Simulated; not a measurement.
Method: DFT PBE, scalar-relativistic, plane waves, PAW, and for the lanthanide a 4f-in-core norm-conserving potential. Settings: cutoffs of 660 to 690 eV as the potentials ask, Γ-centred meshes spaced at most about 0.3 Å⁻¹, and about 0.25 Å⁻¹ or finer for metals (2π included), Gaussian smearing. No spin polarisation in the final relaxations.

Each of these unrelaxed guesses is relaxed in cell and atoms within its symmetry. A guess keeps its type if space group and coordination stay and the shape of the cell changes little (axis ratios within about 15 %, angles within 6°); the volume may change.

1. PrH2Ir

```cif
data_structure
_symmetry_space_group_name_H-M 'P4/mmm'
_symmetry_Int_Tables_number 123
_cell_length_a 3.4555
_cell_length_b 3.4555
_cell_length_c 4.7338
_cell_angle_alpha 90.000
_cell_angle_beta 90.000
_cell_angle_gamma 90.000
_cell_volume 56.52
loop_
_atom_site_label
_atom_site_type_symbol
_atom_site_symmetry_multiplicity
_atom_site_Wyckoff_symbol
_atom_site_fract_x
_atom_site_fract_y
_atom_site_fract_z
_atom_site_occupancy
Pr1 Pr 1 d 0.50000 0.50000 0.50000 1
H1 H 1 b 0.00000 0.00000 0.50000 1
H2 H 1 c 0.50000 0.50000 0.00000 1
Ir1 Ir 1 a 0.00000 0.00000 0.00000 1
```

2. Tb4S

```cif
data_structure
_symmetry_space_group_name_H-M 'Im-3m'
_symmetry_Int_Tables_number 229
_cell_length_a 6.3680
_cell_length_b 6.3680
_cell_length_c 6.3680
_cell_angle_alpha 90.000
_cell_angle_beta 90.000
_cell_angle_gamma 90.000
_cell_volume 258.23
loop_
_atom_site_label
_atom_site_type_symbol
_atom_site_symmetry_multiplicity
_atom_site_Wyckoff_symbol
_atom_site_fract_x
_atom_site_fract_y
_atom_site_fract_z
_atom_site_occupancy
Tb1 Tb 8 c 0.25000 0.25000 0.75000 1
S1 S 2 a 0.00000 0.00000 0.00000 1
```

3. Sm3H2

```cif
data_structure
_symmetry_space_group_name_H-M 'R-3m:H'
_symmetry_Int_Tables_number 166
_cell_length_a 4.8703
_cell_length_b 4.8703
_cell_length_c 15.4974
_cell_angle_alpha 90.000
_cell_angle_beta 90.000
_cell_angle_gamma 120.000
_cell_volume 318.34
loop_
_atom_site_label
_atom_site_type_symbol
_atom_site_symmetry_multiplicity
_atom_site_Wyckoff_symbol
_atom_site_fract_x
_atom_site_fract_y
_atom_site_fract_z
_atom_site_occupancy
Sm1 Sm 6 c 0.66667 0.33333 0.73833 1
Sm2 Sm 3 a 0.00000 0.00000 0.00000 1
H1 H 6 c 0.00000 0.00000 0.80130 1
```

4. PrAgC

```cif
data_structure
_symmetry_space_group_name_H-M 'P4/mmm'
_symmetry_Int_Tables_number 123
_cell_length_a 3.8173
_cell_length_b 3.8173
_cell_length_c 3.9864
_cell_angle_alpha 90.000
_cell_angle_beta 90.000
_cell_angle_gamma 90.000
_cell_volume 58.09
loop_
_atom_site_label
_atom_site_type_symbol
_atom_site_symmetry_multiplicity
_atom_site_Wyckoff_symbol
_atom_site_fract_x
_atom_site_fract_y
_atom_site_fract_z
_atom_site_occupancy
Pr1 Pr 1 a 0.00000 0.00000 0.00000 1
Ag1 Ag 1 d 0.50000 0.50000 0.50000 1
C1 C 1 c 0.50000 0.50000 0.00000 1
```

5. PrGaSe2

```cif
data_structure
_symmetry_space_group_name_H-M 'P6_3/mmc'
_symmetry_Int_Tables_number 194
_cell_length_a 4.8413
_cell_length_b 4.8413
_cell_length_c 9.6725
_cell_angle_alpha 90.000
_cell_angle_beta 90.000
_cell_angle_gamma 120.000
_cell_volume 196.34
loop_
_atom_site_label
_atom_site_type_symbol
_atom_site_symmetry_multiplicity
_atom_site_Wyckoff_symbol
_atom_site_fract_x
_atom_site_fract_y
_atom_site_fract_z
_atom_site_occupancy
Pr1 Pr 2 c 0.66667 0.33333 0.75000 1
Ga1 Ga 2 a 0.00000 0.00000 0.50000 1
Se1 Se 4 f 0.66667 0.33333 0.08930 1
```

6. NdS5

```cif
data_structure
_symmetry_space_group_name_H-M 'R32:H'
_symmetry_Int_Tables_number 155
_cell_length_a 6.1458
_cell_length_b 6.1458
_cell_length_c 16.6938
_cell_angle_alpha 90.000
_cell_angle_beta 90.000
_cell_angle_gamma 120.000
_cell_volume 546.06
loop_
_atom_site_label
_atom_site_type_symbol
_atom_site_symmetry_multiplicity
_atom_site_Wyckoff_symbol
_atom_site_fract_x
_atom_site_fract_y
_atom_site_fract_z
_atom_site_occupancy
Nd1 Nd 3 b 0.66667 0.33333 0.83333 1
S1 S 9 d 0.65944 0.00000 0.00000 1
S2 S 6 c 0.33333 0.66667 0.83455 1
```

Task: Which guesses survive the relaxation?

Result: Guesses 1, 2 and 4 keep their type. Symmetry leaves only the cell edge free in guess 2, so these can't change.

```tsv
guess	kept	start group	end group	V start (Å³/atom)	V end	b/a and c/a, end over start	nearest neighbours start	nearest neighbours end
1	yes	P4/mmm	P4/mmm	14.1	12.0	1.00, 1.05	H 6, Ir 6, Pr 6	H 6, Ir 6, Pr 6
2	yes	Im-3m	Im-3m	25.8	28.7	1.00, 1.00	S 8, Tb 2	S 8, Tb 2
3	no	R-3m	R-3m	21.2	26.5	1.00, 0.62	H 8, Sm 8	H 2, Sm 1/2
4	yes	P4/mmm	P4/mmm	19.4	19.8	1.00, 1.07	Ag 2, C 2, Pr 4	Ag 2, C 2, Pr 4
5	no	P6_3/mmc	P6_3/mmc	24.5	28.5	1.00, 1.80	Ga 6, Pr 8, Se 11	Ga 6, Pr 6, Se 6
6	no	R32	R-3m	30.3	30.2	-	Nd 12, S 12	Nd 8, S 2/3
```

Neighbours count within 15 % of an atom's shortest distance; end groups are read at 0.02 Å (0.05 Å in metals).

These runs have no spin–orbit coupling, which can matter for Ir. In NdS5 R-3m an odd number of valence electrons (the lanthanide is held trivalent, its 4f shell in the core) allows no gap without spin; another valence of the lanthanide, a larger cell or a magnetic state could open one. A magnetic state wasn't ruled out in cells without spin, among them NdS5 R-3m. Cells relaxed within their symmetry can be saddle points.

The lanthanide is trivalent by construction, without f bands, f moments or other valences.

In counts of neighbours, a slash parts the counts of unlike sites.

Run times: 6 of the runs behind this (PBE cell relaxation; inputs of 3 to 8 atoms) needed 54 s to 2.8 min of wall time each (median 2.2 min), on one thread of Arm Neoverse V1 or Arm Neoverse V2. Launch command: `dft run input.yaml --threads 1 --pin off --max-ram 2560MiB --backend cpu --events-out ev --progress --plain --runs-dir out`. The hosts were shared, so the times are rough. The program was a development build.
